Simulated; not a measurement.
Computed with DFT PBE, scalar-relativistic, plane waves, PAW. Settings: cutoff 420 eV, Γ-centred meshes spaced at most about 0.3 Å⁻¹, and about 0.25 Å⁻¹ or finer for metals (2π included), Gaussian smearing. No spin polarisation.

Each guess is relaxed in cell and atoms at zero pressure, on a coarse mesh first where it starts far from rest and then on a converged one. The steps can't lower the symmetry of the start, but it can rise. Energies are static (0 K, no zero-point motion).

Two unrelaxed guesses for Zr₂TiB₂:

Guess 1.

```
Zr Ti B
1.0
     3.38225    0.00000    0.00000
    -1.69113    2.92911    0.00000
     0.00000    0.00000    5.83515
Zr Ti B
2 1 2
Direct
  0.33333 0.66667 0.29000
  0.66667 0.33333 0.71000
  0.00000 0.00000 0.00000
  0.33333 0.66667 0.64000
  0.66667 0.33333 0.36000
```

Guess 2.

```
Zr Ti B
1.0
     3.59630    0.00000    0.00000
     0.00000    3.59630    0.00000
     0.00000    0.00000    4.75449
Zr Ti B
2 1 2
Direct
  0.50000 0.50000 0.72471
  0.50000 0.50000 0.27529
  0.00000 0.00000 0.00000
  0.50000 0.00000 0.50000
  0.00000 0.50000 0.50000
```

**Question.** Where do they end, and which end is lower?

**Answer.** Guess 1 ends lower, by 0.46 eV/atom. Guess 1: P-3m1 at 11.6 Å³/atom → P-3m1 at 15.1 Å³/atom; Guess 2: P4/mmm at 12.3 Å³/atom → P4/mmm at 15.6 Å³/atom. Counting B atoms around Ti and Zr (those within 1.25 times the shortest such distance or 1.15 times the sum of covalent radii; a plus sign parts nearer from farther groups; the shortest distance is added where it is long for a bond), the end of guess 1 has Zr 5, Ti 6 and the end of guess 2 has Zr 4, Ti 8+16 from 4.6 Å. End of guess 1. Conventional cell: a = 4.123 Å, c = 5.124 Å. Zr is surrounded by 5 B at 2.43–2.58 Å, 3 Ti at 2.84 Å and 3 Zr at 3.13 Å; around Ti lie 6 B at 2.60 Å and 6 Zr at 2.84 Å; B is surrounded by 5 Zr at 2.43–2.58 Å, 3 Ti at 2.60 Å and 3 B at 3.15 Å. End of guess 2. Conventional cell: a = 3.009 Å, c = 8.593 Å. Zr has 4 B at 2.43 Å, 4 Zr at 3.01 Å and 4 Ti at 3.20 Å; Ti is surrounded by 4 Ti at 3.01 Å and 8 Zr at 3.20 Å; B is surrounded by 4 B at 2.13 Å and 4 Zr at 2.43 Å.

Cells without such a test can be saddle points. Shaken at random and relaxed again, the end of guess 2 falls into a cell with space group P-6m2 (No. 187), 0.77 eV/atom lower and the lowest form computed, so it is a saddle point or a shallow minimum. Some structure types and database cells were kept out of the candidates from the start, so a known form may be missing.
